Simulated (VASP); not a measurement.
Wanted: the native input for a VASP 6.6.1 run.

```
Task                   : single point
Functional             : PBE
Potentials or basis    : VASP PAW PBE potentials, release 64 (Cs_sv, H)
Cutoff                 : 520 eV
k mesh                 : 6 × 6 × 6
Occupations            : gaussian, width 0.01 eV
Spin                   : no spin polarisation
Dipole correction      : no
Further INCAR settings : ALGO = Normal; EDIFF = 1e-07; NBANDS = 12
```

The structure of CsH lies in POSCAR:

```
CsH
1.0
    0.0000000000      3.1892664411      3.1892664411
    3.1892664411      0.0000000000      3.1892664411
    3.1892664411      3.1892664411      0.0000000000
Cs H
1 1
Direct
    0.0000000000      0.0000000000      0.0000000000
    0.5000000000      0.5000000000      0.5000000000
```

The cell was built by a generator and needn't be a form met in nature.

These files were run (other wordings do the same):

INCAR

```
SYSTEM = CsH
PREC     = Accurate       ! precision mode
ENCUT    = 520            ! plane-wave cutoff, eV
EDIFF    = 1E-7           ! SCF threshold, eV
ISMEAR   = 0              ! smearing method
SIGMA    = 0.01           ! smearing width, eV
LREAL    = .FALSE.        ! projectors in reciprocal space
LASPH    = .TRUE.         ! aspherical terms in the spheres
NELM     = 80             ! most SCF steps
ALGO     = Normal         ! electronic algorithm
ISIF     = 2              ! what is computed and relaxed
LWAVE    = .FALSE.        ! write WAVECAR
LCHARG   = .FALSE.        ! write CHGCAR
GGA      = PE             ! functional
NBANDS   = 12             ! bands
```

KPOINTS

```
Automatic mesh
0
G
  6 6 6
  0 0 0
```

Potentials or basis: VASP PAW PBE potentials, release 64 (Cs_sv, H).

Command:

```sh
$ cat potpaw_PBE.64/Cs_sv/POTCAR potpaw_PBE.64/H/POTCAR > POTCAR
$ mpirun -np 1 vasp_std > vasp.out
```

Results of the run:

The pressure is 0.3 GPa. The band gap on the k mesh is 2.31 eV, direct.

Caveat: spin-orbit coupling is left out, which moves the levels of the heavy elements.

It took 26 s on 1 thread of Intel(R) Xeon(R) Platinum 8375C CPU @ 2.90GHz (Ice Lake) (shared host), peak memory 0.2 GiB.
